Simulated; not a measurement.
Sc2NF3 (P2_1) at 2 levels of theory

One geometry, relaxed with PBE; plane waves with PAW potentials, scalar-relativistic. No spin polarisation. Gaps are the least over mesh and band path; pressure is positive in compression.

```xyz
12
Lattice="5.3554 0.0000 -0.7338 0.0000 5.4237 0.0000 -1.8914 0.0000 5.9669" Properties=species:S:1:pos:R:3 pbc="T T T"
Sc   -0.8774    2.3292    3.9507
Sc    4.3414    5.0411    1.2823
Sc    1.9282    5.3564    3.5652
Sc    1.5358    2.6446    1.6678
N     3.0791    3.8429    2.4925
N     0.3849    1.1311    2.7406
F     3.3466    1.1325    4.4471
F     0.1174    3.8444    0.7859
F     0.2032    2.4781    5.6780
F     3.2608    5.1899   -0.4450
F     3.0058    1.1318    1.9557
F     0.4582    3.8437    3.2773
```

```csv
level,cutoff (eV),k mesh,gap (eV),pressure (GPa)
PBE,420,6×4×4,3.02,0.0
```

Task: What comes out on the same cell with r2SCAN?

Result:
```tsv
level	cutoff (eV)	k mesh	gap (eV)	pressure (GPa)
r2SCAN	500	6×4×4	3.44	-2.9
```

The cell was found from a proposed guess, not taken from experiment.

Wall times with 12 atoms in the input, where recorded: PBE cell relaxation (2 runs), 32 s to 1.7 min each on 1 to 4 threads; PBE single point, 4.2 min on one thread; r2SCAN single point, 7 min on one thread. They ran on Arm Neoverse V2. This isn't a like-for-like benchmark. The hosts were shared, so the times are rough. The program was a development build.
